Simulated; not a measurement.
# TiSb: relaxation

Input:

```yaml
crystal:
  lattice:
    - [1.811314, 3.137287, 0.0]
    - [-1.811314, 3.137287, 0.0]
    - [0.0, 0.0, 7.08577]
  atoms:
    - { symbol: Ti, position: [0.0, 0.0, 0.0] }
    - { symbol: Ti, position: [0.0, 0.0, 0.5] }
    - { symbol: Sb, position: [0.3333, 0.3334, 0.25] }
    - { symbol: Sb, position: [0.6666, 0.6667, 0.75] }
  symmetry: { tolerance: 0.0003 }
kpoints:
  mp_grid: { grid: [8, 8, 4], shift: [0, 0, 0] }
magnetization:
  spin_polarized: false
scf:
  occupations: { method: cold, width: 0.0411 }
  lower_state_search: "off"
hamiltonian:
  pseudopotentials: { kind: paw }
  xc: pbe
basis:
  ecutwfc: 420
  fft_grid_basis: typed
relax:
  max_steps: 60
  cell: { p_target: 0.0 }
output:
  forces: true
  stress: true
  eigenvalues: true
  bader: true
  populations: true
  elf: true
  write_potential: true
  volumetric_format: npy
  dos:
    e_range: [-12, 8]
    de: 0.05
    projected: { site_lists: { Sb: [Sb], Ti: [Ti] } }
checkpoint:
  read: saved_state
```

Launch command:

```bash
dft run input.yaml --threads 2 --pin off --max-ram 2560MiB --backend cpu --events-out ev --progress --plain --runs-dir out
```

Origin of the cell: a known structure type with other elements, at an estimated volume, so it need not be a known compound.

The saved state is a converged single point of the same cell.

Excerpt of the output:

```
Warning: the atoms were moved onto the symmetric positions of the space group found under crystal.symmetry.tolerance 3.0e-4 (fractional; no operation is sought that the atoms, as they stand i […]
Pseudopotentials: kind: paw
Pseudopotential: Ti, paw, valence charge 12, recommended cutoff 420 eV (normal), Ti.paw
Pseudopotential: Sb, paw, valence charge 15, recommended cutoff 420 eV (normal), Sb.paw
Functional definition: PBE
  exchange = pbe_x(kappa = kappa, mu = beta*pi^2/3)
  correlation = pbe_c(beta = beta)
Crystal: 4 atoms, lattice volume = 80.531 Å³
Basis set: ecut = 420 eV, 1535 PW (Γ), exchange–correlation on 50×50×96 points (8 copies of the dense FFT grid, shifted against one another)
Bands: 33, of which v1, the nominal top of the filled ones, is band 27 counted from 1 (26 counted from 0)
Symmetry: 24 space group operations
[… 7 lines left out …]
Initial density: read from a saved state, or passed on in memory by an earlier SCF of this step, an earlier step, the calling program or the single point that the run made first
Functional: x = pbe(κ = 0.804, μ = 0.219515), c = pbe(β = 0.066725)
SCF iter   1: F=—  HF=-17969.821820 eV  Δρ=8.91e-3  dr2=6.77e-2
SCF iter   2: F=—  HF=-17969.805636 eV  S|Δr|=    0.00e0  Δρ=3.15e-3  dr2=9.46e-3
SCF iter   3: F=—  HF=-17969.802727 eV  S|Δr|=    0.00e0  Δρ=7.68e-4  dr2=8.14e-4
SCF iter   4: F=—  HF=-17969.802460 eV  S|Δr|=    0.00e0  Δρ=2.08e-4  dr2=5.10e-5
SCF iter   5: F=—  HF=-17969.802500 eV  S|Δr|=    0.00e0  Δρ=5.90e-5  dr2=4.48e-6
SCF iter   6: F=—  HF=-17969.802500 eV  S|Δr|=    0.00e0  Δρ=2.00e-5  dr2=4.67e-7
SCF iter   7: F=-17969.802500 eV  HF=-17969.802500 eV  S|Δr|=    0.00e0  Δρ=6.12e-6  dr2=3.15e-8
relax step   1: F+E_penalty+E_count = -17969.802500 eV  Δ(F+E_penalty+E_count) = +0.000e0 eV  max|allowed force component| = 6.939e-18 eV/Å  Δτ_max = 0.0000 Å  P = +7.298 GPa  Ω = 80.531 Å³ […]
relax step   2: F+E_penalty+E_count = -17969.920285 eV  Δ(F+E_penalty+E_count) = -1.178e-1 eV  max|allowed force component| = 1.850e-17 eV/Å  Δτ_max = 0.0000 Å  P = -3.569 GPa  Ω = 90.398 Å³ […]
relax step   3: F+E_penalty+E_count = -17970.054266 eV  Δ(F+E_penalty+E_count) = -1.340e-1 eV  max|allowed force component| = 3.123e-17 eV/Å  Δτ_max = 0.0000 Å  P = -1.111 GPa  Ω = 88.526 Å³ […]
relax step   4: F+E_penalty+E_count = -17970.150242 eV  Δ(F+E_penalty+E_count) = -9.598e-2 eV  max|allowed force component| = 1.850e-17 eV/Å  Δτ_max = 0.0000 Å  P = +0.340 GPa  Ω = 87.661 Å³ […]
relax step   5: F+E_penalty+E_count = -17970.159981 eV  Δ(F+E_penalty+E_count) = -9.739e-3 eV  max|allowed force component| = 3.701e-17 eV/Å  Δτ_max = 0.0000 Å  P = +1.063 GPa  Ω = 87.375 Å³ […]
relax step   6: F+E_penalty+E_count = -17970.165402 eV  Δ(F+E_penalty+E_count) = -5.420e-3 eV  max|allowed force component| = 5.320e-17 eV/Å  Δτ_max = 0.0000 Å  P = +0.370 GPa  Ω = 87.873 Å³ […]
relax step   7: F+E_penalty+E_count = -17970.165864 eV  Δ(F+E_penalty+E_count) = -4.629e-4 eV  max|allowed force component| = 0.0 eV/Å  Δτ_max = 0.0000 Å  P = +0.057 GPa  Ω = 88.134 Å³  energ […]
relax step   8: F+E_penalty+E_count = -17970.165875 eV  Δ(F+E_penalty+E_count) = -1.104e-5 eV  max|allowed force component| = 1.272e-17 eV/Å  Δτ_max = 0.0000 Å  P = -0.000 GPa  Ω = 88.181 Å³ […]
relax step   9: F+E_penalty+E_count = -17970.175848 eV  Δ(F+E_penalty+E_count) = -9.973e-3 eV  max|allowed force component| = 1.966e-17 eV/Å  Δτ_max = 0.0000 Å  P = +0.270 GPa  Ω = 88.181 Å³  stress off target by 3.90e-1 GPa […]
relax step  10: F+E_penalty+E_count = -17970.176907 eV  Δ(F+E_penalty+E_count) = -1.059e-3 eV  max|allowed force component| = 3.007e-17 eV/Å  Δτ_max = 0.0000 Å  P = +0.106 GPa  Ω = 88.423 Å³ […]
relax step  11: F+E_penalty+E_count = -17970.177477 eV  Δ(F+E_penalty+E_count) = -5.696e-4 eV  max|allowed force component| = 0.0 eV/Å  Δτ_max = 0.0000 Å  P = +0.000 GPa  Ω = 88.624 Å³  energ […]
relax step  12: F+E_penalty+E_count = -17970.177561 eV  Δ(F+E_penalty+E_count) = -8.389e-5 eV  max|allowed force component| = 1.503e-17 eV/Å  Δτ_max = 0.0000 Å  P = -0.003 GPa  Ω = 88.624 Å³  stress off target by 2.14e-2 GPa […]
SCF 12 converged in 5 iterations: F = -17970.177561 eV  dr2 = 1.24e-11
basis re-selected at this cell: Δ(F+E_penalty+E_count) = -8.389e-5 eV, ΔP = -0.003 GPa vs the last step (what re-selecting the basis moved, of the pressure what is left beyond the Pulay corre […]
SCF converged after 5 iterations
Stability not checked: this state was not tested for a lower state beside it, because cold or Methfessel-Paxton smearing, or corrected tetrahedra, fill the levels in a way that the test cannot read (fill_not_monotonic; […]
Free energy (F): -17970.177561 eV
Harris-Foulkes:  -17970.177561 eV  (|F-HF|=0.00e0)
Internal energy: -17970.177923 eV  (E = F + TS)
E sigma→0 (E₀):  -17970.177682 eV
Entropy (-TS):   0.000362 eV (0.091 meV/atom)
Fermi energy:    12.222690 eV
--- Per-component energies (eV) ---
  E_band       = -617.220617
  E_kinetic    = 960.588375
  E_local      = -4727.929189  (includes V_loc(G=0)·N_el)
  E_nonlocal   = 745.727395
  E_hartree    = 2090.518702
  E_xc         = -472.686000
  E_vxc        = -437.872217  (∫ρ·V_xc dr)
  E_paw        = -11250.661422  (= ΣΔE_a)
  E_vpaw       = -1338.772487  (= ΣTr[D̂ρ^β])
  E_aug_tail   = 0.000239  (compensation charges beyond the density's cutoff)
  E_ewald      = -5315.736024
  E_smearing   = 0.000362  (= −TS)
  Σ components = -17970.177561   (vs F -17970.177561, Δ=0.00e0)
--- Forces (eV/Å), atoms counted from 1 ---
  atom   1  Ti     0.000000    -0.000000    -0.000000
  atom   2  Ti    -0.000000     0.000000     0.000000
  atom   3  Sb     0.000000     0.000000     0.000000
  atom   4  Sb     0.000000    -0.000000     0.000000
  max |Σ_I F_I| component: 1.39e-17 eV/Å
--- Stress (GPa, compression-positive) ---
        0.006922       0.000000       0.000000
        0.000000       0.006922       0.000000
        0.000000       0.000000      -0.021401
  P = ⅓ Tr σ = -0.0025 GPa (-0.025 kbar)
--- Relaxed structure (10 steps of the walk, 10 accepted, 2 SCFs on fresh bases) ---
  F+E_penalty+E_count = -17970.177561 eV   max|allowed force component| = 1.503e-17 eV/Å   (the final SCF, on the basis selected at the relaxed cell)
  cell:  # Å, volume = 88.6244 Å³
    - [2.014929, 3.489959, 0.0]
    - [-2.014929, 3.489959, 0.0]
    - [0.0, 0.0, 6.301492]
  atoms:
    - { symbol: Ti, position: [3.469e-17, 8.477e-18, 0.0] }
    - { symbol: Ti, position: [3.469e-17, 8.477e-18, 0.5] }
    - { symbol: Sb, position: [0.333333, 0.333333, 0.25] }
    - { symbol: Sb, position: [0.666667, 0.666667, 0.75] }
--- Löwdin populations: 4 sites ---
  site symbol       q [e]
     0     Ti     11.5312
     1     Ti     11.5312
     2     Sb     15.3438
     3     Sb     15.3438
  spilling = 0.004629 (of n_electrons = 54.000000)
--- Bader charges: 4 sites ---
  site symbol  charge [e]  shift [e]
     0     Ti      1.1572     0.0037
     1     Ti      1.1572     0.0037
     2     Sb     -1.1572     0.0037
     3     Sb     -1.1572     0.0037
  estimated error of the sums over rays = 5.3e-4 e
```

The starting structure.

Space group P6_3/mmc (No. 194); the run's cell has a = 3.623 Å, b = 3.623 Å, c = 7.086 Å, α = 90.00°, β = 90.00°, γ = 60.00°. Shortest distances: Sb–Ti 2.74 Å, Ti–Ti 3.54 Å.

After:

Space group P6_3/mmc (No. 194); the run's cell has a = 4.030 Å, b = 4.030 Å, c = 6.301 Å, α = 90.00°, β = 90.00°, γ = 60.00°. Shortest distances: Sb–Ti 2.81 Å, Ti–Ti 3.15 Å.

- Free energy lowered by: 93.8 meV/atom
- Volume change: 10.05 %
- Final pressure: 0.00 GPa
- Relaxation steps listed: 12
- Formation energy (elements under the same functional, gases as molecules, uncorrected): -0.467 eV/atom
- Gap on the mesh: none (metal)

Caveats: no dispersion correction, so spacings can come out too large where layers or molecules are weakly bound; no moments, though an odd count or open d shells may carry them; no spin-orbit coupling, though heavy elements are present; the relaxation held the start's symmetry, so the end may be a saddle point.

The run took 33 s of wall time on 2 CPU thread(s) of a shared host, from a saved density.
